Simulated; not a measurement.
**Formation energy of PdSb in the zincblende structure**

Method: PBE, scalar-relativistic; no spin polarisation; PAW, 420 eV, Γ-centred 12×12×12 mesh, 0.05 eV Gaussian smearing; PAW files: the program's generated set soft_2.

This is a trial structure; measured cells of the compound in the Crystallography Open Database are in space group P63/mmc.

Symmetry: F-43m, No. 216, cubic system. The conventional cell has a = 6.017 Å, b = 6.017 Å, c = 6.017 Å, α = 90.00°, β = 90.00°, γ = 90.00°. Pd (site symmetry -43m) is surrounded by 4 Sb at 2.61 Å. Around Sb (site symmetry -43m) lie 4 Pd at 2.61 Å. (Neighbours are counted to 15 % beyond the shortest distance.)

The elements were computed in their standard states with the same datasets, cutoff and functional. Absolute energies hang on the potentials; compare differences alone.

Energy of the relaxed cell (2 atoms, smearing extrapolated to zero): -13457.421 eV. Elements, in eV/atom: Pd -6972.851, Sb -6484.489.

What is the formation energy?

[-13457.421 − (1 × -6972.851 + 1 × -6484.489)] / 2 = -0.04 eV/atom, or -4 kJ per mole of atoms.

The value is for 0 K, without zero-point energy. A negative value shows stability against the elements alone, not against other compounds or structures.

The calculation's cell holds 33 valence electrons, an odd number. Without magnetic order each band takes two, so one stays part-filled and the crystal must be a metal. (Only strong correlation, outside this picture, could make a Mott insulator of it.)

Spin–orbit coupling, which matters for such heavy elements, is left out. Spin polarisation wasn't tried.

Cost: the PBE single point behind this (2 atoms in its input) took 27 s of wall time on 2 threads of Arm Neoverse V1, with a peak memory of 0.44 GiB. The command was `dft run input.yaml --threads 2 --pin off --max-ram 2662MiB --backend cpu --events-out ev --progress --plain --runs-dir out`. The host was shared, and the program was a development build.
